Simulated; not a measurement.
Relaxed sheet of MoS2 (a trial structure of the 1T type):

```xyz
3
Lattice="3.1359 0.0000 0.0000 -1.5679 2.7157 0.0000 0.0000 0.0000 32.0000" Properties=species:S:1:pos:R:3 pbc="T T F"
Mo    0.0000    0.0000   16.0000
S     0.0000    1.8105   17.6082
S     1.5679    0.9052   14.3918
```

All numbers below come from an electronic-structure code, DFT PBE+D3(BJ), scalar-relativistic, plane waves, PAW. Settings: cutoff 420 eV, Γ-centred mesh 18×18×1 on the computed 3-atom cell, Gaussian smearing of 0.10 eV; no spin polarisation. The sheet is isolated along c (Coulomb cut-off).

Atoms relax at each strain; stress is positive in compression. Unstrained: gap none (metal or semimetal), thickness 3.216 Å.

(1) How does it respond to biaxial strain of -4, -2, +2, +4, +7 %?

Answers

(1)
| strain (%) | ΔE (meV/cell) | σxx (N/m) | σyy (N/m) | gap | thickness (Å) |
| --- | --- | --- | --- | --- | --- |
| -4 | 102.1 | 5.71 | 5.71 | none (metal or semimetal) | 3.333 |
| -2 | 20.9 | 2.33 | 2.33 | none (metal or semimetal) | 3.278 |
| +2 | 15.7 | -1.58 | -1.58 | none (metal or semimetal) | 3.147 |
| +4 | 67.8 | -3.23 | -3.23 | none (metal or semimetal) | 3.084 |
| +7 | 212.7 | -5.23 | -5.23 | none (metal or semimetal) | 2.987 |

Wall-clock times with 3 atoms in the input, where recorded: PBE+D3(BJ) cell relaxation, 16 s on 2 threads of Intel Xeon 6975P-C (Granite Rapids); PBE+D3(BJ) relaxation (5 runs), 24 to 44 s each on 2 threads of Intel Xeon Platinum 8259CL (Skylake/Cascade Lake). Each time covers all that its run computed. The hosts were shared, so the times are rough. The program was a development build.
